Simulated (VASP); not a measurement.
Here is a VASP 6.6.1 calculation.

Contents of INCAR:

```
ALGO = Fast ; EDIFF = 1E-7
ENCUT = 520 ; GGA = PE
ISIF = 2 ; ISMEAR = -1
LASPH = True ; LCHARG = False
LREAL = False ; LWAVE = False
NBANDS = 26 ; NELM = 60
PREC = Accurate ; SIGMA = 0.0724
```

KPOINTS

```
k-points
0
Gamma
  6 6 3
```

The input POSCAR:

```
CdInO2
1.0
    2.8026452032      1.6393864871      0.4559656742
    2.8026452032     -1.6393864871      0.4559656742
   -0.7808790094      0.0000000000     -6.8618422215
Cd In O
1 1 2
Direct
    0.0000000000      0.0000000000      0.0000000000
    0.5000000000      0.5000000000      0.5000000000
    0.1118315525      0.1118315525      0.3336886954
    0.8881684475      0.8881684475      0.6663113046
```

Potentials or basis: VASP PAW PBE potentials, release 64 (Cd, In_d, O).

Launch:

```bash
$ cat potpaw_PBE.64/Cd/POTCAR potpaw_PBE.64/In_d/POTCAR potpaw_PBE.64/O/POTCAR > POTCAR
$ mpirun -np 1 vasp_std > vasp.out
```

(1) Predict the band gap on the k mesh.

(2) Estimate the largest force.

(3) What does it give for the pressure?

Answers

(1) none (metal or under the smearing width).

(2) 0.034 eV/Å.

(3) 5.6 GPa.

Caveat: the k mesh is coarse (spacing up to 0.37 Å⁻¹), so the values aren't converged; an odd number of electrons without spin polarisation forces a metal; a magnetic or distorted state may lie lower.

The PBE single point behind this (4 atoms in its input) took 61 s on one MPI rank of Intel Xeon Platinum 8259CL (Skylake/Cascade Lake). The host was shared, so the time is rough.
